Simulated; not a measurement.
## Trial structures of MgCd₂Se₃: starts and ends

Computed with an electronic-structure code, DFT PBE, scalar-relativistic, plane waves, PAW. All cells share a 420 eV cutoff and Γ-centred k meshes spaced at most about 0.3 Å⁻¹ (about 0.25 or finer for metals, 2π included). No spin polarisation in the final relaxations.

Each guess was relaxed in cell and atoms at zero pressure, within the symmetry of its start. These are static total energies at zero pressure. Coordination counts Se atoms around Cd and Mg (those within 1.25 times the shortest such distance or 1.15 times the sum of covalent radii, 1.27 where that leaves under three; a plus sign parts nearer from farther groups; the shortest distance is added where it exceeds 1.18 times the sum of covalent radii).

```
guess      made from  start group  V start (Å³/atom)  end group  V end (Å³/atom)  coordination at the end  gap on mesh (eV)  E over the lowest end (meV/atom)
    1   CaSm2S3 type        P-3m1               22.8      P-3m1             22.7               Mg 6, Cd 6              0.19                                 0
    2  Hf2GaSb3 type        P-4m2               22.3      P-4m2             28.5               Mg 4, Cd 5              0.31                               173
    3  CeGa2Ni3 type         Cmmm               22.7          ?                ?                        ?                 ?                                 ?
    4   CsAu3S2 type        P-3m1               26.3     P6/mmm             29.7   Mg 12 from 4.3 Å, Cd 6                 0                               753
    5    random cell       P6/mmm               17.1     P6/mmm             22.4           Mg 2+6, Cd 2+3                 0                               332
```

Guess 3 as it starts:

```
Mg Cd Se
1.0
     2.94949   -4.89449    0.00000
     2.94949    4.89449    0.00000
     0.00000    0.00000    4.71618
Mg Cd Se
1 2 3
Direct
  0.50000 0.50000 0.00000
  0.00000 0.50000 0.50000
  0.50000 0.00000 0.50000
  0.16659 0.83341 0.00000
  0.83341 0.16659 0.00000
  0.00000 0.00000 0.50000
```

Question: Predict the end of this guess and its energy over the lowest end.

Answer: It ends in space group Cmmm (No. 65), with a = 7.096 Å, b = 11.224 Å, c = 4.258 Å, 28.3 Å³/atom and no gap. It lies 0.48 eV/atom over the lowest end, above guess 5 and below guess 4. Counting Se atoms around Cd and Mg, this end has Mg 2, Cd 4+2 and the lowest (guess 1) has Mg 6, Cd 6.

```xyz
6
Lattice="3.5478 -5.6119 0.0000 3.5478 5.6119 0.0000 0.0000 0.0000 4.2575" Properties=species:S:1:pos:R:3 pbc="T T T"
Mg    3.5478    0.0000    0.0000
Cd    1.7739    2.8060    2.1288
Cd    1.7739   -2.8060    2.1288
Se    3.5478    2.4066    0.0000
Se    3.5478   -2.4066    0.0000
Se    0.0000    0.0000    2.1288
```

The zero of energy is the elements' standard structures at the same level; no fitted shifts are applied.

Question: Is the lowest end bound against the elements?

Answer: Yes: its formation energy is −0.725 eV/atom. Whether it is stable depends on the other phases of the system, which aren't compared here.

No dispersion correction is applied, so the spacing and binding between layers, chains or molecules are poorly described (P-4m2), and this can change margins and order among such cells. Kohn–Sham gaps at this level usually fall short of measured ones. The reference form of Se is held partly by dispersion forces, which this level lacks. Cells relaxed within their symmetry can be saddle points. A lower structure may well exist outside this small set. Some types were kept out of the candidates beforehand, so the set may lack a known form.

Cost: 5 of the runs behind this (PBE cell relaxation; inputs of 6 atoms) took 3.4 to 12 min of wall time each (median 5.4 min), on one thread of Intel Xeon at 2.5 GHz (Skylake/Cascade Lake). Launch command: `dft run input.yaml --threads 1 --pin off --max-ram 2560MiB --backend cpu --events-out ev --progress --plain --runs-dir out`. The hosts were shared, so the times are rough. The program was a development build.
